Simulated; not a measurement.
IrS, 2 atoms in the cell. Symmetry: Fm-3m, No. 225, cubic system. The conventional cell has a = 5.344 Å, b = 5.344 Å, c = 5.344 Å, α = 90.00°, β = 90.00°, γ = 90.00°. Around Ir (site symmetry m-3m) lie 6 S at 2.67 Å. S (site symmetry m-3m) is surrounded by 6 Ir at 2.67 Å. The cell was built by a generator and needn't be a form met in nature.

| Property | Result |
| --- | --- |
| Program | unnamed code |
| Task | single point |
| Functional | HSE06 form with a typed share of exact exchange |
| Potentials or basis | built-in PAW |
| Cutoff | 420 eV (not typed: the program's choice for these potentials) |
| k mesh | 5 × 5 × 5 |
| Occupations | fermi-dirac, width 0.05 eV |
| Spin | no spin polarisation |
| Screening (1/Å) | 0.3 |
| Share of exact exchange | 0.25 |

Hardware: 1 × NVIDIA H100 80GB HBM3 with 2 threads of AMD EPYC 7R13 Processor (Zen 3), on a shared host.

Estimate the wall time of this run.

It took 8.2 s on 1 × NVIDIA H100 80GB HBM3 with 2 threads of AMD EPYC 7R13 Processor (Zen 3), with other jobs on the host, peak memory 1.7 GiB. Counts: scf iterations 19, plane waves 725, k points 10, bands 16.
